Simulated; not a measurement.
This Mg2NiSe3 structure is the end of a relaxation. The cell was found from a structure generator's guess, not taken from experiment.

The calculation used an electronic-structure code, DFT PBE, scalar-relativistic, plane waves, PAW. Cutoff 420 eV, Γ-centred mesh, Gaussian smearing, collinear spin.

```yaml
crystal:
  lattice:
    - [3.83319, 0.00000, 0.00000]
    - [-1.91660, 3.31964, 0.00000]
    - [0.00000, 0.00000, 18.11139]
  atoms:
    - { symbol: Mg, position: [0.00000, 0.00000, 0.08946] }
    - { symbol: Mg, position: [0.00000, 0.00000, 0.73157] }
    - { symbol: Mg, position: [0.00000, 0.00000, 0.26843] }
    - { symbol: Mg, position: [0.00000, 0.00000, 0.91054] }
    - { symbol: Ni, position: [0.00000, 0.00000, 0.42707] }
    - { symbol: Ni, position: [0.00000, 0.00000, 0.57293] }
    - { symbol: Se, position: [0.33333, 0.66667, 0.17908] }
    - { symbol: Se, position: [0.33333, 0.66667, 0.50000] }
    - { symbol: Se, position: [0.33333, 0.66667, 0.82092] }
    - { symbol: Se, position: [0.66667, 0.33333, 0.35923] }
    - { symbol: Se, position: [0.66667, 0.33333, 0.64077] }
    - { symbol: Se, position: [0.66667, 0.33333, 0.00000] }
```

Formation energies are uncorrected and refer to the elements' standard structures at the same level.

Question: What space group does it have?

Answer: P-6m2 (No. 187), with Mg and Ni ordered on nickel arsenide sites. Conventional cell: a = 3.833 Å, c = 18.111 Å. Mg on its first site is surrounded by 6 Se at 2.74 Å and 2 Mg at 3.24 Å; Mg on its second site has 6 Se at 2.74–2.76 Å, 1 Ni at 2.87 Å and 1 Mg at 3.24 Å; around Ni lie 6 Se at 2.53–2.58 Å, 1 Ni at 2.64 Å and 1 Mg at 2.87 Å; around Se on a site of symmetry 3m lie 6 Mg at 2.74 Å; 3 more sites not described.

Question: How far does it lie from the elements in energy?

Answer: −0.847 eV/atom. It lies below the elements, which doesn't yet make it stable against other compounds or structures.

Question: Is it a metal?

Answer: No, the gap on the 12×12×2 mesh is 0.30 eV.

Question: Which magnetic moments does it keep?

Answer: 0.00 μB per atom net, the space between the atoms included; by site: Ni -0.8, 0.8; Se -0.1, 0.1 μB.

The last run used collinear spin, a 12×12×2 mesh (in the run's order of axes) for its 12-atom cell and Gaussian smearing of 0.02 eV. Kohn–Sham gaps at this level usually fall short of measured ones. No Hubbard U is applied to the 3d shell of Ni. The reference form of Se is held partly by dispersion forces, which this level lacks. The magnetic state reached may not be the lowest. Small gaps are read on the mesh alone, and bands can cross between its points. A structure relaxed within its symmetry needn't be a true minimum.

Wall-clock times with 12 atoms in the input, where recorded: PBE single point, 1.7 min; PBE cell relaxation (2 runs), 6.2 to 17 min each. They ran on one thread of Arm Neoverse V2. Launch command: `dft run input.yaml --threads 1 --pin off --max-ram 2560MiB --backend cpu --events-out ev --progress --plain --runs-dir out`. Each time covers all that its run computed. The hosts were shared, so the times are rough. The program was a development build.
